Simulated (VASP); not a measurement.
Write the native input for VASP 6.6.1 that does the following.

```
Task                   : single point
Functional             : PBEsol
Potentials or basis    : VASP PAW PBE potentials, release 64 (Lu, N)
Cutoff                 : 520 eV
k mesh                 : 16 × 16 × 16
Occupations            : gaussian, width 0.1 eV
Spin                   : no spin polarisation
Dipole correction      : no
Further INCAR settings : ALGO = Normal; EDIFF = 1e-07; NBANDS = 22
```

The structure of LuN lies in POSCAR:

```
LuN
1.0
    0.0000000000      2.3700000000      2.3700000000
    2.3700000000      0.0000000000      2.3700000000
    2.3700000000      2.3700000000      0.0000000000
Lu N
1 1
Direct
    0.0000000000      0.0000000000      0.0000000000
    0.5000000000      0.5000000000      0.5000000000
```

The cell was built by a generator and needn't be a form met in nature.

The cell isn't the ideal one: the database cell kept.

These files were run (other wordings do the same):

INCAR

```
PREC     = Accurate       # precision mode
ENCUT    = 520            # plane-wave cutoff, eV
EDIFF    = 1E-7           # SCF threshold, eV
ISMEAR   = 0              # smearing method
SIGMA    = 0.1            # smearing width, eV
LREAL    = F              # projectors in reciprocal space
LASPH    = T              # aspherical terms in the spheres
NELM     = 100            # most SCF steps
ALGO     = Normal         # electronic algorithm
ISIF     = 2              # what is computed and relaxed
LWAVE    = F              # write WAVECAR
LCHARG   = F              # write CHGCAR
GGA      = PS             # functional
NBANDS   = 22             # bands
```

KPOINTS

```
Automatic mesh
0
Gamma
  16 16 16
```

Potentials or basis: VASP PAW PBE potentials, release 64 (Lu, N).

Launch:

```sh
$ cat potpaw_PBE.64/Lu/POTCAR potpaw_PBE.64/N/POTCAR > POTCAR
$ mpirun -np 1 vasp_std > vasp.out
```

It gave:

```json
{
 "Pressure": "-3.4 GPa",
 "Band gap on the k mesh": "none (metal or under the smearing width)"
}
```

Caveat: the PAW data sets were made with another functional, which shifts forces and pressure a little.

It took 82 s on 1 thread of Intel(R) Xeon(R) Platinum 8488C (Sapphire Rapids) (shared host), peak memory 0.23 GiB.
